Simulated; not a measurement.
**Two states of NiCl$_{2}$**

```
Ni Cl
1.0
     5.58686    0.00000    0.00000
     0.00000    5.58686    0.00000
     0.00000    0.00000    3.67253
Ni Cl
2 4
Cartesian
  0.0000 0.0000 0.0000
  2.7934 2.7934 1.8363
  1.6984 1.6984 0.0000
  3.8885 3.8885 0.0000
  4.4918 1.0950 1.8363
  1.0950 4.4918 1.8363
```

Level: PBE, with U_eff = 5.57 eV on Ni d (all-electron-ortho-atomic projectors); 420 eV; 3×3×5 (shifted by 0, 0, 0.5 steps) mesh; fermi-dirac occupations (width 0.0149 eV); the program, fixed geometry.

State A: Ni1 up, Ni2 up (collinear spin). State B: Ni1 down, Ni2 up (collinear spin).

Problem. Compare the two self-consistent states.

Solution. State B is lower by 16.7 meV an atom at zero smearing.

| state | free energy (meV/atom) | largest moment in a small sphere (μB) | net moment (μB/cell) | gap on mesh (eV) | pressure (GPa) | largest force (eV/Å) |
| --- | --- | --- | --- | --- | --- | --- |
| A | 16.7 | 1.70 | 4.00 | 2.12 | 3.9 | 0.04 |
| B | 0.0 | 1.65 | 0.00 | 2.47 | 3.4 | 0.04 |

Origin: a known structure type with other elements, at an estimated volume, so it need not be a known compound. Caveats: the mesh misses a band edge that the path finds; gaps of Fe, Co and Ni magnets come out low on these datasets; an odd or shifted mesh can miss the band edges, so this level's true gap may be smaller.

Cost: of two timed runs behind this (inputs of 6 atoms), the shorter took 45 s of wall time and the longer 85 s, on one thread (processor not recorded). The program was a development build.
